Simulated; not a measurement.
Theory: DFT PBE, scalar-relativistic, plane waves, PAW. Settings: cutoff 420 eV, Γ-centred meshes spaced at most about 0.3 Å⁻¹, and about 0.25 Å⁻¹ or finer for metals (2π included), Gaussian smearing. No spin polarisation.

All energies are static (0 K, no zero-point motion).

Two forms of LaZr4O3 were relaxed alike.

A.

```
CELL_PARAMETERS angstrom
-1.69423 1.69423 11.45925
1.69423 -1.69423 11.45925
1.69423 1.69423 -11.45925
ATOMIC_POSITIONS crystal
La 0.00000 0.00000 0.00000
Zr 0.61270 0.61270 0.00000
Zr 0.38730 0.38730 0.00000
Zr 0.20671 0.20671 0.00000
Zr 0.79329 0.79329 0.00000
O 0.50000 0.50000 0.00000
O 0.10876 0.10876 0.00000
O 0.89124 0.89124 0.00000
```

B.

```
CELL_PARAMETERS angstrom
3.32667 0.00000 0.00000
-1.66334 2.88098 0.00000
0.00000 0.00000 13.63516
ATOMIC_POSITIONS crystal
La 0.00000 0.00000 0.00000
Zr 0.33333 0.66667 0.59570
Zr 0.66667 0.33333 0.40430
Zr 0.33333 0.66667 0.21542
Zr 0.66667 0.33333 0.78458
O 0.00000 0.00000 0.50000
O 0.33333 0.66667 0.87840
O 0.66667 0.33333 0.12160
```

**Question.** Which form is favoured at zero pressure, and by what margin per atom?

**Answer.** B is lower, by 121 meV/atom. A has space group I4/mmm (No. 139), 16.4 Å³/atom and no gap on its mesh; B has space group P-3m1 (No. 164), 16.3 Å³/atom and no gap. Counting O atoms around La and Zr (those within 1.25 times the shortest such distance or 1.15 times the sum of covalent radii; a slash parts the counts of unlike sites), A has La 6, Zr 1/5 and B has La 6, Zr 3. Both come from invented guesses.

In I4/mmm, P-3m1 an odd number of electrons in the primitive cell allows no gap without spin; a larger cell or a magnetic state could open one. A magnetic state wasn't ruled out in cells without spin, among them I4/mmm, P-3m1. Cells relaxed within their symmetry can be saddle points.
